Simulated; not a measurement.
Theory: DFT PBE, scalar-relativistic, plane waves, PAW. Several structures of NbAl2N3 from a search were relaxed, and the powder pattern of one of them was computed from 10° to 70° in 2θ (λ = 1.5406 Å).

Cu Kα1 powder pattern (kinematic, no thermal factors).
2θ (°) (relative intensity): 17.60 (66), 17.67 (53), 26.11 (78), 30.78 (100), 30.89 (24), 35.64 (20), 35.77 (2), 36.46 (84), 36.56 (71), 38.70 (73), 40.85 (47), 42.81 (19), 42.84 (14), 47.79 (3), 47.87 (2), 48.00 (9), 50.24 (40), 50.31 (9), 51.91 (12), 51.98 (22), 52.10 (6), 53.62 (14), 53.72 (2), 54.65 (28), 54.87 (49), 58.63 (7), 62.69 (10), 63.11 (3), 63.18 (2), 63.29 (11), 64.11 (4), 64.37 (8), 66.99 (2), 67.16 (2), 67.31 (2), 67.56 (26), 67.81 (4), 68.59 (14), 68.65 (11), 68.96 (23), 69.15 (40)

Task: Which structure gives it?
A. Space group Immm (No. 71), orthorhombic, a = 2.892 Å, b = 4.253 Å, c = 9.199 Å. Al is surrounded by 2 N at 1.97 Å, 4 N at 2.13 Å, 7 Al at 2.89–3.12 Å and 5 Nb at 3.01–3.04 Å; Nb is surrounded by 6 N at 2.13–2.24 Å, 2 Nb at 2.89 Å and 10 Al at 3.01–3.04 Å; around N on a site of symmetry mm2 lie 2 Al at 1.97 Å, 2 Al at 2.13 Å and 2 Nb at 2.24 Å; 1 more site not described.
B. Space group P-3m1 (No. 164), trigonal, a = 2.904 Å, c = 7.590 Å. Al has 6 N at 2.02–2.05 Å, 9 Al at 2.89–2.90 Å and 3 Nb at 3.11 Å; around Nb lie 6 N at 2.24 Å, 6 Nb at 2.90 Å and 6 Al at 3.11 Å; around N on a site of symmetry 3m lie 3 Al at 2.02 Å and 3 Nb at 2.24 Å; 1 more site not described.
C. Space group Cmc2_1 (No. 36), orthorhombic, a = 10.068 Å, b = 5.785 Å, c = 4.649 Å. Al has 4 N at 1.89–1.91 Å, 1 N at 2.75 Å and 1 Nb at 2.92 Å; Nb is surrounded by 3 N at 2.11 Å, 2 N at 2.32–2.40 Å, 2 Nb at 2.88 Å and 2 Al at 2.92 Å; around N on a site of symmetry 1 lie 3 Al at 1.89–1.91 Å and 1 Nb at 2.11 Å; 1 more site not described.

Result: C. Its strongest line, at 2θ = 30.78°, has d = λ/(2 sin θ) = 2.903 Å and is the (3 1 0) reflection of the conventional Cmc2_1 cell with a = 10.068 Å, b = 5.785 Å, c = 4.649 Å. The others have their strongest lines at 43.0° (Immm); 43.1° (P-3m1). In energy it lies 129 meV/atom above the lowest of those shown.

These are computed cells and needn't be stable.

Cost: 3 of the runs behind this (PBE cell relaxation; inputs of 6 to 12 atoms) took 26 s to 8.4 min of wall time each, on one thread of AMD EPYC (Zen 3). Launch command: `dft run input.yaml --threads 1 --pin off --max-ram 2560MiB --backend cpu --events-out ev --progress --plain --runs-dir out`. The hosts were shared with other jobs. The program was a development build.
